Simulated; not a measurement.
The calculation used an electronic-structure code, DFT PBE, scalar-relativistic, plane waves, PAW. All cells share a 420 eV cutoff and Γ-centred k meshes spaced at most about 0.3 Å⁻¹ (about 0.25 or finer for metals, 2π included). No spin polarisation.

Temperature and zero-point effects are left out.

Compare these two cells of Ga2P, each relaxed at this level.

A.

```cif
data_structure
_symmetry_space_group_name_H-M 'P-4m2'
_symmetry_Int_Tables_number 115
_cell_length_a 3.7063
_cell_length_b 3.7063
_cell_length_c 4.3876
_cell_angle_alpha 90.000
_cell_angle_beta 90.000
_cell_angle_gamma 90.000
_cell_volume 60.27
loop_
_atom_site_label
_atom_site_type_symbol
_atom_site_symmetry_multiplicity
_atom_site_Wyckoff_symbol
_atom_site_fract_x
_atom_site_fract_y
_atom_site_fract_z
_atom_site_occupancy
Ga1 Ga 2 g 0.50000 0.00000 0.64905 1
P1 P 1 a 0.00000 0.00000 0.00000 1
```

B.

```cif
data_structure
_symmetry_space_group_name_H-M 'P4/nmm:1'
_symmetry_Int_Tables_number 129
_cell_length_a 3.7150
_cell_length_b 3.7150
_cell_length_c 7.8684
_cell_angle_alpha 90.000
_cell_angle_beta 90.000
_cell_angle_gamma 90.000
_cell_volume 108.59
loop_
_atom_site_label
_atom_site_type_symbol
_atom_site_symmetry_multiplicity
_atom_site_Wyckoff_symbol
_atom_site_fract_x
_atom_site_fract_y
_atom_site_fract_z
_atom_site_occupancy
Ga1 Ga 2 a 0.50000 0.50000 0.00000 1
Ga2 Ga 2 c 0.50000 0.00000 0.36230 1
P1 P 2 c 0.50000 0.00000 0.68278 1
```

Question: Which would you expect to be lower, and how large is the difference?

Answer: A is lower, by 6 meV/atom. A has space group P-4m2 (No. 115), 20.1 Å³/atom and no gap on its mesh; B has space group P4/nmm (No. 129), 18.1 Å³/atom and no gap. Counting P atoms around Ga (those within 1.25 times the shortest such distance or 1.15 times the sum of covalent radii; the shortest distance is added where it is long for a bond; a slash parts the counts of unlike sites), A has Ga 2 and B has Ga 4 from 3.1 Å/5. The lower one is the more open, so pressure narrows the difference. Even the lower one lies +0.04 eV/atom against the reference forms of the elements (uncorrected), so neither is stable at this level. In A, around Ga lie 2 P at 2.41 Å; P is surrounded by 4 Ga at 2.41 Å. In B, around Ga on a site of symmetry -4m2 lie 4 Ga at 2.63 Å and 4 P at 3.11 Å; around Ga on a site of symmetry 4mm lie 5 P at 2.52–2.65 Å; P is surrounded by 5 Ga at 2.52–2.65 Å and 4 Ga at 3.11 Å. Both come from invented guesses.

For metals, differences of a few meV/atom aren't resolved. In P-4m2 an odd number of electrons in the primitive cell allows no gap without spin; a larger cell or a magnetic state could open one. Cells relaxed within their symmetry can be saddle points.
